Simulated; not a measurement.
Stability checks on a candidate for Al₆Co₅Ru

It was reached by relaxing an invented guess, and it needn't be the stable form of this composition.

All numbers below come from DFT PBE, scalar-relativistic, plane waves, PAW. Settings of the last relaxation (12-atom cell): 420 eV, 14×14×4 k points, Gaussian smearing of 0.10 eV, collinear spin.

```cif
data_structure
_symmetry_space_group_name_H-M 'P4/mmm'
_symmetry_Int_Tables_number 123
_cell_length_a 2.8850
_cell_length_b 2.8850
_cell_length_c 17.2537
_cell_angle_alpha 90.000
_cell_angle_beta 90.000
_cell_angle_gamma 90.000
_cell_volume 143.61
loop_
_atom_site_label
_atom_site_type_symbol
_atom_site_symmetry_multiplicity
_atom_site_Wyckoff_symbol
_atom_site_fract_x
_atom_site_fract_y
_atom_site_fract_z
_atom_site_occupancy
Al1 Al 2 g 0.00000 0.00000 0.74653 1
Al2 Al 2 g 0.00000 0.00000 0.91137 1
Al3 Al 2 g 0.00000 0.00000 0.41797 1
Co1 Co 2 h 0.50000 0.50000 0.82704 1
Co2 Co 2 h 0.50000 0.50000 0.33632 1
Co3 Co 1 d 0.50000 0.50000 0.50000 1
Ru1 Ru 1 c 0.50000 0.50000 0.00000 1
```

Formation energies are uncorrected and refer to the elements' standard structures at the same level.

Q: These tests were run: energy against the elements; phonons at Γ. What do they show?

A:

```tsv
test	result
energy against the elements	−0.59 eV/atom
phonons at Γ	lowest optical mode 83 cm⁻¹
```

It fails none of these tests. Whether a mixture of other phases lies lower isn't tested here. Phonons away from Γ weren't computed.

The run for the phonons used a 14×14×4 k mesh and Fermi–Dirac smearing of 0.15 eV.

Wall times, where recorded: PBE single point (12 atoms), 30 s on 4 threads of Intel Xeon Platinum 8259CL (Skylake/Cascade Lake); PBE cell relaxation (2 runs, 12 atoms), 1.7 to 5.8 min each on 4 threads of Intel Xeon Platinum 8259CL (Skylake/Cascade Lake); PBE phonon run, 26 min on 4 threads of Arm Neoverse V1. This isn't a like-for-like benchmark. The hosts were shared, and the program was a development build.
